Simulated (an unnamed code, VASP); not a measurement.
# Two plane-wave programs on PbSe

```
Pb Se
1.0
     0.00000    6.12130    6.12130
     6.12130    0.00000    6.12130
     6.12130    6.12130    0.00000
Pb Se
8 8
Cartesian
  0.0000 0.0000 0.0000
  3.0606 3.0606 0.0000
  3.0606 0.0000 3.0606
  6.1213 3.0606 3.0606
  0.0000 3.0606 3.0606
  3.0606 6.1213 3.0606
  3.0606 3.0606 6.1213
  6.1213 6.1213 6.1213
  3.0606 3.0606 3.0606
  6.1213 6.1213 3.0606
  6.1213 3.0606 6.1213
  9.1820 6.1213 6.1213
  3.0606 6.1213 6.1213
  6.1213 9.1820 6.1213
  6.1213 6.1213 9.1820
  9.1820 9.1820 9.1820
```

Alike in both runs: task electric field gradients; functional PBE; k mesh 3 × 3 × 3; occupations fermi-dirac, width 0.02 eV; no spin polarisation.

|  | VASP | unnamed code |
| --- | --- | --- |
| version | VASP 6.6.1 | unnamed code |
| potentials or method | VASP PAW PBE potentials, release 64 (Pb_d, Se) | plane-wave PAW, scalar-relativistic |
| plane-wave cutoff (eV) | 520 | 420 |
| valence electrons in the cell | 160 | 240 |

|  | VASP | unnamed code | unnamed code less VASP |
| --- | --- | --- | --- |
| Vzz of the field gradient on the site that differs most (V/Å²) | 0.0 | 0.0 | 0.00 |

The functional is the same, so the differences come from potentials, cutoffs and numerics. The two sets of potentials don't hold the same shells in valence. The unnamed code warned: «gradients_without_spin_orbit».

Spin-orbit coupling is left out, which matters for the levels of Pb.

Run times:

|  | VASP | unnamed code |
| --- | --- | --- |
| wall time | not given | 141 s |
| run on | 1 core | 1 thread |
| processor | Intel Xeon Platinum 8488C (Sapphire Rapids) | Arm Neoverse V1 |
| launch command | `mpirun -np 1 vasp_std > vasp.out` | `dft run input.yaml --threads 1 --pin off --max-ram 3072MiB --backend cpu --events-out ev --progress --plain --runs-dir out` |

Each run was timed once on a shared host, so it is rough. A time includes anything else that the run computed. The unnamed code was a development build. These times show the scale of the cost.
